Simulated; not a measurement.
# Screening candidate structures of NaGa₄

These are results of DFT PBE, scalar-relativistic, plane waves, PAW, not measurements. Each cell gets a short relaxation within its symmetry: 420 eV, a coarse mesh through Γ, smearing of 0.2 eV, at most 16 steps to 0.08 eV/Å and 0.8 GPa. No spin polarisation. Energies are free energies per atom, good to about 0.1 eV/atom between metallic cells, end volumes are rough, and groups of ends are read at 0.1 Å.

The candidates are structure types from databases with the species swapped and random cells on Wyckoff sites, with guessed sizes.

```csv
#,made from,sites,V start (Å³/atom)
1,random sites (P6/mmm),"Na 2c; Ga 6m, 1b, 1a",22.1
2,random sites (P6/mmm),"Na 1b, 1a; Ga 2d, 6l",19.7
3,random sites (P4/mmm),"Na 1a; Ga 2h, 2g",22.2
4,random sites (P4/mmm),"Na 1b; Ga 2f, 2g",22.6
5,random sites (P6/mmm),"Na 1a; Ga 2d, 2c",21.1
6,random sites (P6_3/mmc),"Na 2d; Ga 6h, 2a",18.1
7,random sites (P4/mmm),Na 1b; Ga 4m,18.1
8,random sites (P4_2/mmc),"Na 2b; Ga 2e, 4l, 2d",19.9
9,random sites (P6/mmm),"Na 2d; Ga 6m, 2c",20.0
10,SnI4 cell (P-43m),Na 1a; Ga 4e,20.7
11,MnGa4 cell (Im-3m),Na 2a; Ga 8c,18.5
12,random sites (Fd-3m),Na 8b; Ga 32e,20.4
13,random sites (Fmmm),Na 4a; Ga 16j,22.9
14,random sites (Fm-3m),"Na 8c; Ga 24e, 4b, 4a",18.1
15,random sites (P6/mmm),"Na 2d; Ga 4h, 3g, 1a",22.8
16,random sites (P6/mmm),Na 1a; Ga 4h,20.3
17,SrGa4 cell (I4/mmm),"Na 2a; Ga 4d, 4e",19.2
18,random sites (P6/mmm),"Na 1a; Ga 3g, 1b",21.3
19,Ni4N cell (Pm-3m),"Na 1b; Ga 1a, 3c",19.2
20,SiF4 cell (I-43m),Na 2a; Ga 8c,22.7
21,random sites (Fm-3m),Na 8c; Ga 32f,18.9
22,random sites (P-62m),"Na 1a; Ga 3f, 1b",19.3
23,random sites (P4mm),Na 1b; Ga 4e,19.7
24,SnF4 cell (I4/mmm),"Na 2a; Ga 4e, 4c",16.6
25,OsCl4 cell (Cmmm),"Na 2a; Ga 4g, 4j",18.3
```

Task: Rank the ends, and say which starts fall together.

Result: The lowest end has space group I4/mmm (No. 139) and 20.7 Å³/atom; only candidate 17 reaches it. The lowest start before relaxing, candidate 17, is that one.

```
 #  E start (eV/atom)  E end (eV/atom)  end group  V end (Å³/atom)       finished  same end as
17               0.04             0.00     I4/mmm             20.7            yes            -
 3               0.22             0.12     P4/mmm             22.2            yes            -
 6               3.70             0.13   P6_3/mmc             21.9            yes            -
23               0.40             0.13     P4/mmm             22.2            yes            -
16               0.77             0.14     P6/mmm             22.9            yes            -
 5               0.35             0.18     P6/mmm             23.7            yes            -
 1               2.42             0.25     P6/mmm             26.2            yes            -
18               0.70             0.28     P6/mmm             31.2            yes            -
14               1.39             0.32      Pm-3m             24.8            yes            -
25               1.98             0.34       Cmmm             25.9            yes            -
 2               1.46             0.34     P6/mmm             24.3            yes            -
 8               1.26             0.37   P4_2/mmc             26.0            yes            -
13               0.74             0.37       Fmmm             27.3  stopped early            -
 4               0.91             0.39     P4/mmm             29.7            yes            -
24               1.76             0.49     I4/mmm             25.1            yes            -
12               0.91             0.50      Fd-3m             25.7            yes            -
10               1.77             0.50      P-43m             25.5            yes            -
20               3.37             0.55      Im-3m             24.4            yes            -
11               0.74             0.55      Im-3m             24.2            yes           20
 7               5.83             0.59     P4/mmm             37.0            yes            -
21               3.73             0.59      Fm-3m             44.5            yes            -
22               1.16             0.66     P6/mmm             30.5            yes            -
19               1.17             0.87      Pm-3m             28.1            yes            -
 9               2.77             0.89     P6/mmm             42.0            yes            -
15               3.19             1.29     P6/mmm             53.9            yes            -
```

Energies count from the lowest end; groups are read at 0.1 Å. Cells stopped early, at the step cap or the time limit, are upper bounds. Ends are matched loosely, so a merged end can be a slightly distorted copy, and ends listed apart can be strained forms of one structure.

The runs shown took about 24 CPU minutes on Intel(R) Xeon(R) Processor @ 2.70GHz, a shared host. Some candidate types were left out of the draw beforehand, so a known form may be missing.
